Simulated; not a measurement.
Level of theory: DFT PBE, scalar-relativistic, plane waves, PAW. Cutoff 420 eV, Γ-centred 12×12×12 mesh (9-atom cell), Gaussian smearing of 0.02 eV, no spin polarisation.

Formation energies are uncorrected and count from the elements' standard states at the same level.

**Question.** Find a candidate tetragonal semiconductor that holds O and 2 more elements, with a gap near 1.3 eV, a formation energy near −2.91 eV/atom and about 10 Å³ per atom, in a cell of 9 atoms. Its symmetry should be I4/mmm (No. 139).

**Answer.** ZrTi2O6, space group I4/mmm (No. 139). Zr is surrounded by 8 O at 2.17 Å, 4 Zr at 3.49 Å and 8 Ti at 3.51 Å; Ti has 8 O at 2.12 Å, 8 Ti at 3.44–3.49 Å and 4 Zr at 3.51 Å; O on a site of symmetry -4m2 is surrounded by 4 Ti at 2.12 Å and 6 O at 2.40–2.47 Å; O on a site of symmetry 2mm is surrounded by 2 Ti at 2.12 Å, 2 Zr at 2.17 Å and 6 O at 2.40–2.60 Å.

```cif
data_structure
_symmetry_space_group_name_H-M 'I4/mmm'
_symmetry_Int_Tables_number 139
_cell_length_a 3.4873
_cell_length_b 3.4873
_cell_length_c 14.8121
_cell_angle_alpha 90.000
_cell_angle_beta 90.000
_cell_angle_gamma 90.000
_cell_volume 180.14
loop_
_atom_site_label
_atom_site_type_symbol
_atom_site_symmetry_multiplicity
_atom_site_Wyckoff_symbol
_atom_site_fract_x
_atom_site_fract_y
_atom_site_fract_z
_atom_site_occupancy
Zr1 Zr 2 a 0.00000 0.00000 0.00000 1
Ti1 Ti 4 e 0.50000 0.50000 0.16890 1
O1 O 4 d 0.50000 0.00000 0.25000 1
O2 O 8 g 0.00000 0.50000 0.41229 1
```

* Volume per atom: 10.01 Å³
* Density: 5.22 g/cm³
* Energy over the elements: −2.910 eV/atom
* Gap on the 12×12×12 mesh of the 9-atom cell: 1.29 eV

It was reached by relaxing an invented guess, and it needn't be the stable form of this composition. The answer needn't be unique; the calculation gave this one.

Kohn–Sham gaps at this level usually fall short of measured ones. Symmetry constrained the relaxation, so the result can be a saddle point. Another cell of ZrTi2O6 relaxed alike, in P-3m1, lies 19 meV/atom lower, so this cell isn't the stable form at this level.

Wall times with 9 atoms in the input, where recorded: PBE single point, 28 s; PBE cell relaxation (3 runs), 66 s to 2.7 min each. They ran on one thread of Arm Neoverse V1. Launch command: `dft run input.yaml --threads 1 --pin off --max-ram 2560MiB --backend cpu --events-out ev --progress --plain --runs-dir out`. Each time covers all that its run computed. The hosts were shared, so the times are rough. The program was a development build.
